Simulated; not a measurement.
# RbLaS₂ (NaFeO2-type start) from one functional to the next

The compound was started in one structure type and brought to zero pressure at each level (plane-wave PAW code unnamed, Gaussian smearing of 0.05 eV, scalar-relativistic unless SOC, spin–orbit coupling, is named).

Whether the compound forms in this structure isn't claimed.

The cell at PBEsol (neighbours within 15 % of each site's shortest distance, so a longer bond may be listed from one end only): Symmetry: R-3m, No. 166, trigonal system. Conventional cell: a = 4.268 Å, b = 4.268 Å, c = 22.621 Å, α = 90.00°, β = 90.00°, γ = 120.00°. Rb (site symmetry -3m) is surrounded by 6 S at 3.35 Å. Around La (site symmetry -3m) lie 6 S at 2.89 Å. Around S (site symmetry 3m) lie 3 La at 2.89 Å.

```csv
level,cutoff (eV),k-mesh,final group,a (Å),c (Å),V (Å³/atom),gap (eV),B0 (GPa),E_f (eV/atom)
PBEsol,420,8×8×8,R-3m,4.268,22.621,29.74,2.52,40,-1.91
```

Predict the results of PBE (420 eV, 10×10×10 mesh).

final group R-3m, a (Å) 4.328, c (Å) 23.047, V (Å³/atom) 31.15, gap (eV) 2.68, B0 (GPa) 36, E_f (eV/atom) -1.91.

Volumes against PBE: PBEsol −4.5 %. PBEsol < PBE is the usual order of volumes: a stronger gradient correction lowers the energy of inhomogeneous, expanded densities and so lengthens the bonds (here 1.6 % in length from PBEsol to PBE, a third of the change in volume). Of these two, the larger cell is the softer: stretching the PBEsol crystal to the PBE volume along its own (Murnaghan) curve would take its modulus to B0 (V0/V)^B0′ = 40 × (29.74/31.15)^4.9 = 32 GPa, against 36 GPa found, so volume alone would soften it more than is found. The functionals agree on the formation energy within the error of about 0.01 to 0.02 eV/atom.

Spin–orbit coupling is left out, which matters for the heaviest elements here. The PAW datasets were made for PBE. The gaps are differences of one-electron levels. E_f is the formation energy from the elements run alike, at 0 K, without zero-point energy or dispersion between the molecules, chains or layers of the solid elements; it is good to about 0.01 eV/atom as a calculation.

All runs used the PAW datasets of the set soft_2.

Wall times with 4 atoms in the input, where recorded: PBEsol single point, 15 s on 4 threads; PBEsol fixed-volume relaxation (4 runs), 19 to 20 s each on 4 threads; PBE fixed-volume relaxation (7 runs), 37 to 49 s each on 2 threads; PBE single point, 55 s on 2 threads. They ran on Arm Neoverse V1 (where recorded). Launch command of the longest: `dft run input.yaml --threads 2 --pin off --max-ram 2662MiB --backend cpu --events-out ev --progress --plain --runs-dir out`. This isn't a like-for-like benchmark. Some hosts were shared, and the program was a development build.
